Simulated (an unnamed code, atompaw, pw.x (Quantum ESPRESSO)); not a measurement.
## From atom to crystal: PAW (atompaw) potential for hafnium

atompaw 4.2.0.5 input, output lines left out:

```
Hf 72
GGA-PBE scalarrelativistic loggrid 2001 logderivrange -7 5 301
6 6 5 4 0 0
6 1 0
5 2 2
0 0 0
c
c
c
c
v
v
c
c
c
v
v
c
c
v
c
2
3.00 2.20 2.75 2.85
n
n
y
4.35
n
custom rrkj gramschmidtortho besselshape
3 0 troulliermartins
2.00
2.20
1.80
3.00
3.00
3.00
```

Atomic tests: cutoffs needed: 25 Ry and 45 Ry (the cutoffs (Ry, on a coarse ladder) from which the occupation-weighted sum of valence levels, in a spherical-Bessel basis at the reference potential, stays within 10 and 1 mRy of its value at 400 Ry); ghost test: no extra level below or beside the all-electron valence levels (s, p, d, f tested) (spherical-Bessel basis up to 400 Ry, 20 bohr box); lowest eigenvalue of the overlap operator: 0.19 (s channel).

Crystal test: fcc Hf in pw.x 7.5, no spin, 13³ k-points, Fermi–Dirac smearing 0.01 Ry, cutoffs 55/550 Ry. The reference is all-electron LAPW (unnamed code) with the same functional, mesh and smearing; V0 and B0 come from Birch–Murnaghan fits to the pressures at five volumes. Errors are pseudo minus all-electron; Δ is the rms difference of the E(V) curves that follow from these fits, minima aligned, over ±6 % about the mean V0. Mesh and smearing are coarse, so the numbers serve the comparison and aren't converged zero-temperature values; the lattice is a test structure that the element need not adopt.

| V (Å³/atom) | P all-electron (GPa) | P pseudo (GPa) |
| --- | --- | --- |
| 21.547 | 5.40 | 7.01 |
| 22.114 | 2.43 | 3.85 |
| 22.681 | -0.23 | 1.05 |
| 23.248 | -2.62 | -1.49 |
| 23.815 | -4.76 | -3.75 |

All-electron: a0 = 4.490 Å (V0 = 22.63 Å³/atom), B0 = 101.6 GPa.

Pseudopotential: mean pressure error (GPa): +1.29; a0 (Å): 4.508; a0 error (%): +0.41; B0 error (%): +1.6; Δ (meV/atom): 6.3.

**Question.** At the middle volume, how do free energy and pressure move when the wave cutoff is lowered (ecutrho held at 550 Ry)?

**Answer.**

```json
{"cutoff (Ry)": "25", "shift of F (meV/atom)": "+69.6", "shift of P (GPa)": "-3.36"}
{"cutoff (Ry)": "33", "shift of F (meV/atom)": "+27.1", "shift of P (GPa)": "-0.20"}
{"cutoff (Ry)": "44", "shift of F (meV/atom)": "+3.3", "shift of P (GPa)": "-0.20"}
```

The run at the middle volume (84 k-points, 17 iterations) took about 48 s on one core of a shared host (AMD EPYC 7R43 64-Core Processor, 256 threads, 1004 GiB, load 112).
